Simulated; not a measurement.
**Li6TeO6: 17O NMR of the central transition**

Cell: a structure deposited in the COD whose atoms were relaxed with PBE, the cell held.

```cif
data_Li6TeO6
_symmetry_space_group_name_H-M 'R-3:H'
_symmetry_Int_Tables_number 148
_cell_length_a 7.9199
_cell_length_b 7.9199
_cell_length_c 6.9644
_cell_angle_alpha 90.000
_cell_angle_beta 90.000
_cell_angle_gamma 120.000
loop_
_atom_site_label
_atom_site_type_symbol
_atom_site_symmetry_multiplicity
_atom_site_Wyckoff_symbol
_atom_site_fract_x
_atom_site_fract_y
_atom_site_fract_z
Li Li 18 f 0.2667 0.2361 0.3252
Te Te 3 a 0.0000 0.0000 0.0000
O O 18 f 0.4411 0.1703 0.4947
```

One atom of each set is listed; the run and its k-mesh use a cell of 13 atoms with edges of 5.13, 5.13, 5.13 Å.

Level of theory: DFT, r2SCAN, plane waves and PAW, scalar-relativistic, 500 eV cutoff, Γ-centred 5×5×5 k-points, Fermi–Dirac smearing 0.02 eV.

17O has I = 5/2 and Q = -25.58 mb (Pyykkö 2018); at 9.4 T its Larmor frequency is ν₀ = 54.3 MHz. Only the quadrupole interaction is simulated: positions count from each site's isotropic chemical shift, and J coupling is left out, as are shift anisotropy and dipolar coupling, which fast spinning averages.

**Question.** Give C_Q, η, the quadrupolar product P_Q = |C_Q|(1 + η²/3)^½, the second-order isotropic shift and the breadth of the pattern (fast magic-angle spinning) for each O site.

**Answer.** 

| site | first shell | C_Q (MHz) | η | P_Q (MHz) | δ_QIS (ppm) | breadth (kHz) |
| --- | --- | --- | --- | --- | --- | --- |
| O | 5 Li at 1.95–2.37 Å, 1 Te at 1.95 Å | -6.79 | 0.10 | 6.80 | -94.1 | 11.3 |

δ_QIS = −(ν_Q²/30ν₀²)[I(I+1) − 3/4](1 + η²/3) × 10⁶ ppm with ν_Q = 3|C_Q|/[2I(2I−1)]; it falls as 1/B₀² in ppm, and the breadth as 1/B₀ in kHz.

At O V_zz points along its one bond to Te (within 1°).

The largest force is 0.5 eV/Å, so the atoms aren't at the calculated equilibrium and relaxing them would move these values. Without spin–orbit coupling the gradients at and beside Te can be off by some per cent, at some sites by more.

The run behind this (13 atoms in its input) took 22 s on one thread of Intel Xeon Platinum 8488C (Sapphire Rapids). Command: `dft run input.yaml --threads 1 --pin off --max-ram 2560MiB --backend cpu --events-out ev --progress --plain --runs-dir out`. The host was shared, and the program was a development build.
